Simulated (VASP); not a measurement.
# Si (P6_3/mmc) in VASP: further runs

The runs below take Si through relaxation of cell and atoms, with LDA.

All numbers are computed with VASP 6.6.1; they aren't measurements. Logs are shortened: lines on timing, memory, paths and dates and some standing lists are left out, and cuts for length are marked.

## (1) Starting point

It takes space group P6_3/mmc (No. 194, hexagonal). Conventional cell: a = 3.798 Å, b = 3.798 Å, c = 6.270 Å, α = 90.00°, β = 90.00°, γ = 120.00°. Around Si (site symmetry 3m) lie 4 Si at 2.33 to 2.35 Å.

The cell was built by a generator and needn't be a form met in nature.

## (2) Relaxation of cell and atoms, LDA

Contents of INCAR:

```
PREC = Accurate
ENCUT = 600
EDIFF = 1E-6
ISMEAR = 0
SIGMA = 0.03
LREAL = False
LASPH = True
NELM = 80
ALGO = Normal
ISIF = 3
LWAVE = False
LCHARG = False
IBRION = 2
NSW = 90
EDIFFG = -0.01
```

Contents of KPOINTS:

```
Automatic mesh
0
Gamma
  12 12 6
```

Contents of POSCAR:

```
Si
1.0
    3.7978212800      0.0000000000      0.0000000000
   -1.8989106400      3.2890097100      0.0000000000
    0.0000000000      0.0000000000      6.2695984500
Si
4
Direct
    0.6666666700      0.3333333300      0.0629012500
    0.3333333300      0.6666666700      0.5629012500
    0.6666666700      0.3333333300      0.4370987500
    0.3333333300      0.6666666700      0.9370987500
```

Potentials or basis: VASP PAW LDA potentials, release 64 (Si).

Launch:

```sh
cat potpaw_LDA.64/Si/POTCAR > POTCAR
mpirun -np 1 vasp_std > vasp.out
```

OUTCAR:

```text
PREC = Accurate
   ENCUT = 600
   EDIFF = 1E-6
   ISMEAR = 0
   LREAL = False
   LASPH = True
   NELM = 80
   ISIF = 3
   IBRION = 2
   NSW = 90
   EDIFFG = -0.01

 ion  position               nearest neighbor table
   1  0.667  0.333  0.063-   4 2.33   4 2.33   4 2.33   3 2.35
   2  0.333  0.667  0.563-   3 2.33   3 2.33   3 2.33   4 2.35
   3  0.667  0.333  0.437-   2 2.33   2 2.33   2 2.33   1 2.35
   4  0.333  0.667  0.937-   1 2.33   1 2.33   1 2.33   2 2.35

  LATTYP: Found a hexagonal cell.
 ALAT       =     3.7978212800
 C/A-ratio  =     1.6508408342

  Lattice vectors:

 A1 = (   3.7978212800,   0.0000000000,   0.0000000000)
 A2 = (  -1.8989106400,   3.2890097100,   0.0000000000)
 A3 = (   0.0000000000,   0.0000000000,   6.2695984500)

Analysis of symmetry for initial positions (statically):
=====================================================================
 Subroutine PRICEL returns:
 Original cell was already a primitive cell.

 Routine SETGRP: Setting up the symmetry group for a
 hexagonal supercell.

 Subroutine GETGRP returns: Found 24 space group operations
 (whereof 12 operations were pure point group operations)
 out of a pool of 24 trial point group operations.

The static configuration has the point symmetry D_3d.
 The point group associated with its full space group is D_6h.

Analysis of symmetry for dynamics (positions and initial velocities):
=====================================================================
 Subroutine PRICEL returns:
 Original cell was already a primitive cell.

 Routine SETGRP: Setting up the symmetry group for a
 hexagonal supercell.

 Subroutine GETGRP returns: Found 24 space group operations
 (whereof 12 operations were pure point group operations)
 out of a pool of 24 trial point group operations.

The dynamic configuration has the point symmetry D_3d.
 The point group associated with its full space group is D_6h.

 Subroutine INISYM returns: Found 24 space group operations
 (whereof 12 operations are pure point group operations),
 and found     1 'primitive' translations

----------------------------------------------------------------------------------------

                                     Primitive cell

  volume of cell :      78.3140

  direct lattice vectors                    reciprocal lattice vectors
     3.797821280  0.000000000  0.000000000     0.263308862  0.152021442  0.000000000
    -1.898910640  3.289009710  0.000000000     0.000000000  0.304042885  0.000000000
     0.000000000  0.000000000  6.269598450     0.000000000  0.000000000  0.159499848

  length of vectors
     3.797821280  3.797821282  6.269598450     0.304042885  0.304042885  0.159499848

  position of ions in fractional coordinates (direct lattice)
     0.666666670  0.333333330  0.062901250
     0.333333330  0.666666670  0.562901250
     0.666666670  0.333333330  0.437098750
     0.333333330  0.666666670  0.937098750

  ion indices of the primitive-cell ions
   primitive index   ion index
                 1           1
                 2           2
                 3           3
                 4           4

----------------------------------------------------------------------------------------

 KPOINTS: Automatic mesh

Automatic generation of k-mesh.
 Grid dimensions read from file:
 generate k-points for:   12   12    6

 Generating k-lattice:

  Cartesian coordinates                     Fractional coordinates (reciprocal lattice)
     0.021942405  0.012668454  0.000000000     0.083333333  0.000000000  0.000000000
     0.000000000  0.025336907  0.000000000     0.000000000  0.083333333  0.000000000
     0.000000000  0.000000000  0.026583308     0.000000000  0.000000000  0.166666667

  Length of vectors
     0.025336907  0.025336907  0.026583308

  Shift w.r.t. Gamma in fractional coordinates (k-lattice)
     0.000000000  0.000000000  0.000000000

 Subroutine IBZKPT returns following result:
 ===========================================

 Found     76 irreducible k-points:

 Following reciprocal coordinates:
            Coordinates               Weight
  0.000000  0.000000  0.000000      1.000000
  0.083333  0.000000  0.000000      6.000000
  0.166667  0.000000  0.000000      6.000000
  0.250000  0.000000  0.000000      6.000000
  0.333333  0.000000  0.000000      6.000000
  0.416667  0.000000  0.000000      6.000000
[... 16 lines left out ...]
  0.250000  0.000000  0.166667     12.000000
  0.333333  0.000000  0.166667     12.000000
 [... further k-points ...]
   k-points           NKPTS =     76   k-points in BZ     NKDIM =     76   number of bands    NBANDS=     12
   number of dos      NEDOS =    301   number of ions     NIONS =      4
   total plane-waves  NPLWV =  45000
   dimension x,y,z NGX =    30 NGY =   30 NGZ =   50
   dimension x,y,z NGXF=    60 NGYF=   60 NGZF=  100
   ions per type =               4
   NGX,Y,Z   is equivalent  to a cutoff of  13.13, 13.13, 13.26 a.u.
   NGXF,Y,Z  is equivalent  to a cutoff of  26.26, 26.26, 26.52 a.u.
 SYSTEM =  unknown system
   PREC   = accura    normal or accurate (medium, high low for compatibility)
   ISTART =      0    job   : 0-new  1-cont  2-samecut
   ICHARG =      2    charge: 1-file 2-atom 10-const
   ISPIN  =      1    spin polarized calculation?
   LNONCOLLINEAR =      F non collinear calculations
   LSORBIT =      F    spin-orbit coupling
   LASPH  =      T    aspherical Exc in radial PAW
   ENCUT  =  600.0 eV  44.10 Ry    6.64 a.u.   7.59  7.59 12.52*2*pi/ulx,y,z
   NELM   =     80;   NELMIN=  2; NELMDL= -5     # of ELM steps
   EDIFF  = 0.1E-05   stopping-criterion for ELM
   LREAL  =      F    real-space projection
   EDIFFG = -.1E-01   stopping-criterion for IOM
   NSW    =     90    number of steps for IOM
   IBRION =      2    ionic relax: 0-MD 1-quasi-New 2-CG
   NFREE  =      1    steps in history (QN), initial steepest desc. (CG)
   ISIF   =      3    stress and relaxation
   ISYM   =      2    0-nonsym 1-usesym 2-fastsym
   POTIM  = 0.5000    time-step for ionic-motion
   TEBEG  =    0.0;   TEEND  =   0.0 temperature during run
   PSTRESS=    0.0 pullay stress
   NELECT =      16.0000    total number of electrons
   NUPDOWN=      -1.0000    fix difference up-down
   EMIN   =  10.00;   EMAX   =-10.00  energy-range for DOS
   EFERMI =   0.00;   METHOD = LEGACY
   ISMEAR =     0;   SIGMA  =   0.03  broadening in eV -4-tet -1-fermi 0-gaus
   EFERMI_NEDOS =   21; number of points for ismear=-14 and -15
   IALGO  =     38    algorithm
   IMIX   =      4    mixing-type and parameters
     AMIX     =   0.40;   BMIX     =  1.00
     AMIX_MAG =   1.60;   BMIX_MAG =  1.00
  volume/ion in A,a.u.               =      19.58       132.12
  Fermi-wavevector in a.u.,A,eV,Ry     =   0.964203  1.822079 12.649158  0.929687
  Thomas-Fermi vector in A             =   2.093814
   LORBIT       =      0    0 simple, 1 ext, 2 COOP (PROOUT), +10 PAW based schemes
   GGA     = CA    functional components
   LHFCALC =     F    Hartree Fock is set to
   AEXX    =    0.0000 exact exchange contribution
   IVDW    =     0    specifies the selected vdW correction
   LEPSILON=     F    determine dielectric tensor
   LRPA    =     F    only Hartree local field effects (RPA)
 conjugate gradient relaxation of ions
 non-spin polarized calculation
 Gauss-broadening in eV      SIGMA  =   0.03
  energy-cutoff  :      600.00
  volume of cell :       78.31
 maximum number of plane-waves:      2647
   NGX = 15   NGY = 15   NGZ = 25

--------------------------------------- Ionic step        1  -------------------------------------------

 number of electron      15.9999999 magnetization

 Free energy of the ion-electron system (eV)
  ---------------------------------------------------
  ext. energy  EPLUGINS =         0.00000000
  ---------------------------------------------------
  free energy    TOTEN  =       -23.79977188 eV

  energy without entropy =      -23.79977188  energy(sigma->0) =      -23.79977188

------------------------ aborting loop because EDIFF is reached ----------------------------------------

  FORCE on cell =-STRESS in cart. coord.  units (eV):
  Direction    XX          YY          ZZ          XY          YZ          ZX
  --------------------------------------------------------------------------------------
  -------------------------------------------------------------------------------------
  Total        0.2267941      0.2267941      0.4073490      0.0000000     -0.0000000      0.0000000
  in kB        4.6398382      4.6398382      8.3337002      0.0000000     -0.0000000      0.0000000
  external PRESSURE =       5.8711256 kB  Pullay stress =       0.0000000 kB

 VOLUME and BASIS-vectors are now :
 -----------------------------------------------------------------------------
  energy-cutoff  :      600.00
  volume of cell :       78.31
      direct lattice vectors                 reciprocal lattice vectors
     3.797821280  0.000000000  0.000000000     0.263308862  0.152021442  0.000000000
    -1.898910640  3.289009710  0.000000000     0.000000000  0.304042885  0.000000000
     0.000000000  0.000000000  6.269598450     0.000000000  0.000000000  0.159499848
[... 115 lines left out ...]
 POSITION                                       TOTAL-FORCE (eV/Angst)
 -----------------------------------------------------------------------------------
      1.90190      1.09806      0.39556        -0.000000     -0.000000      0.012267
     -0.00000      2.19612      3.53921         0.000000     -0.000000      0.012267
      1.90190      1.09806      2.74809        -0.000000      0.000000     -0.012267
     -0.00000      2.19612      5.89174         0.000000      0.000000     -0.012267
 -----------------------------------------------------------------------------------
    total drift:                                0.000001     -0.000000      0.000000

  FREE ENERGIE OF THE ION-ELECTRON SYSTEM (eV)
  ---------------------------------------------------
  free  energy   TOTEN  =       -23.8007178295 eV

  energy  without entropy=      -23.8007178295  energy(sigma->0) =      -23.80071783

--------------------------------------- Ionic step        5  -------------------------------------------

 number of electron      15.9999999 magnetization

 Free energy of the ion-electron system (eV)
  ---------------------------------------------------
  ext. energy  EPLUGINS =         0.00000000
  ---------------------------------------------------
  free energy    TOTEN  =       -23.80074270 eV

  energy without entropy =      -23.80074270  energy(sigma->0) =      -23.80074270

 E-fermi :   6.3349     XC(G=0):  -9.6636

 val. band max:        6.2015745536   @ k =   0.0000   0.0000   0.0000
 cond. band min:       6.4710891923   @ k =   0.5000   0.0000   0.0000
 fundamental gap:      0.2695146388
 Fermi energy:         6.3348698680

 k-point     1 :       0.0000    0.0000    0.0000
  band No.  band energies     occupation
      1      -6.1465      2.00000
      2      -3.8059      2.00000
      3      -1.1471      2.00000
      4       4.6568      2.00000
      5       4.6568      2.00000
      6       5.8373      2.00000
      7       6.2016      2.00000
      8       6.2016      2.00000
      9       7.1923      0.00000
     10       8.1521      0.00000
     11       8.1521      0.00000
     12       8.5080      0.00000

 k-point     2 :       0.0833    0.0000    0.0000
  band No.  band energies     occupation
      1      -6.0641      2.00000
      2      -3.7220      2.00000
      3      -1.0998      2.00000
      4       3.9483      2.00000
      5       4.4812      2.00000
      6       5.5783      2.00000
      7       5.7145      2.00000
      8       6.0457      2.00000
      9       7.6189      0.00000
     10       8.3213      0.00000
     11       8.4133      0.00000
     12       8.5869      0.00000
[... 316 lines left out ...]
 k-point    24 :       0.3333    0.0000    0.1667
  band No.  band energies     occupation
      1      -4.7932      2.00000
      2      -2.8948      2.00000
      3      -0.8824      2.00000
      4       1.4024      2.00000
      5       1.5008      2.00000
      6       3.4368      2.00000
      7       4.3045      2.00000
      8       4.8264      2.00000
      9       6.8054      0.00000
     10       8.1065      0.00000
     11       8.7078      0.00000
     12       9.7033      0.00000

 [... further k-points ...]
[... 5 lines left out ...]
  --------------------------------------------------------------------------------------
  -------------------------------------------------------------------------------------
  Total       -0.0079974     -0.0079974      0.0214800      0.0000000      0.0000000      0.0000000
  in kB       -0.1626526     -0.1626526      0.4368640      0.0000000      0.0000000      0.0000000
  external PRESSURE =       0.0371863 kB  Pullay stress =       0.0000000 kB

 VOLUME and BASIS-vectors are now :
 -----------------------------------------------------------------------------
  energy-cutoff  :      600.00
  volume of cell :       78.78
      direct lattice vectors                 reciprocal lattice vectors
     3.803185571  0.000000000  0.000000000     0.262937472  0.151807020  0.000000000
    -1.901592785  3.293655322  0.000000000    -0.000000000  0.303614040  0.000000000
     0.000000000 -0.000000000  6.288882632    -0.000000000 -0.000000000  0.159010759

 POSITION                                       TOTAL-FORCE (eV/Angst)
 -----------------------------------------------------------------------------------
      1.90159      1.09789      0.39620         0.000000     -0.000000      0.002378
     -0.00000      2.19577      3.54064        -0.000000     -0.000000      0.002378
      1.90159      1.09789      2.74824         0.000000      0.000000     -0.002378
     -0.00000      2.19577      5.89268        -0.000000      0.000000     -0.002378
 -----------------------------------------------------------------------------------
    total drift:                                0.000001     -0.000000      0.000000

  FREE ENERGIE OF THE ION-ELECTRON SYSTEM (eV)
  ---------------------------------------------------
  free  energy   TOTEN  =       -23.8007426983 eV

  energy  without entropy=      -23.8007426983  energy(sigma->0) =      -23.80074270

 reached required accuracy - stopping structural energy minimisation
```

Run time: 68 s. Hardware: 1 thread of Intel Xeon 6975P-C (Granite Rapids), shared host; peak memory 0.21 GiB.

Results:

```yaml
Free_energy: -23.8007 eV
Relaxed_volume: 19.69 Å³/atom
Relaxed_cell: a = 3.803 Å, b = 3.803 Å, c = 6.289 Å, α = 90.00°, β = 90.00°, γ = 120.00°
Space_group_after_relaxing_to_0.05_Å: P6_3/mmc (No. 194)
Energy_gained_by_relaxing: 0.2 meV/atom
Ionic_steps: 5
Pressure_after_relaxing: 0.0 GPa
Band_gap_on_the_k_mesh: 0.27 eV, indirect (least direct gap 0.99 eV)
```

Forces in eV/Å, atoms in the order of the input:
```
Si   0.000  0.000  0.002
Si   0.000  0.000  0.002
Si   0.000  0.000 -0.002
Si   0.000  0.000 -0.002
```

Step by step:
| step | energy change (eV) | largest force (eV/Å) | pressure (GPa) | volume (Å³) |
| --- | --- | --- | --- | --- |
| 1 | 0.0000 | 0.0030 | 0.59 | 78.31 |
| 2 | -0.0005 | 0.0185 | -0.42 | 79.13 |
| 3 | -0.0009 | 0.0125 | -0.02 | 78.79 |
| 4 | -0.0009 | 0.0123 | 0.00 | 78.78 |
| 5 | -0.0010 | 0.0024 | 0.00 | 78.78 |

Final structure:
```
Si
1.0
     3.80319    0.00000    0.00000
    -1.90159    3.29366    0.00000
     0.00000    0.00000    6.28888
Si
4
Direct
  0.66667 0.33333 0.06300
  0.33333 0.66667 0.56300
  0.66667 0.33333 0.43700
  0.33333 0.66667 0.93700
```

(Continued in part 2 of 2.)
